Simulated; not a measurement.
# Ce, simple cubic: geometry optimisation

These are results of an electronic-structure code, DFT, PBEsol, plane waves (420 eV) with PAW, scalar-relativistic, not measurements. The PAW files were generated under PBE, with cores re-solved for the functional.

k-point mesh 9×9×9, Fermi-Dirac smearing 0.05 eV, starting moments 1.00 μB. Cell and atoms relax.

Starting structure:

```
CELL_PARAMETERS angstrom
3.33584 0.00000 0.00000
0.00000 3.33584 0.00000
0.00000 0.00000 3.33584
ATOMIC_POSITIONS crystal
Ce 0.00000 0.00000 0.00000
```

Problem. The pressure at the start is -7.9 GPa. By how much does the volume change?

Solution. From 37.12 to 23.06 Å³ per atom, -37.9 %. The final cell has a = 2.846 Å.

Problem. How much energy does the relaxation gain?

Solution. 642.7 meV per atom.

Problem. Which magnetic state does it end in?

Solution. non-magnetic.

With an open f shell the SCF can settle in more than one state.

The PBEsol relaxation behind this needed 36 s of wall time on 4 threads of Intel Xeon at 2.5 GHz (Skylake/Cascade Lake), with a peak memory of 0.35 GiB. The host was shared, and the program was a development build.
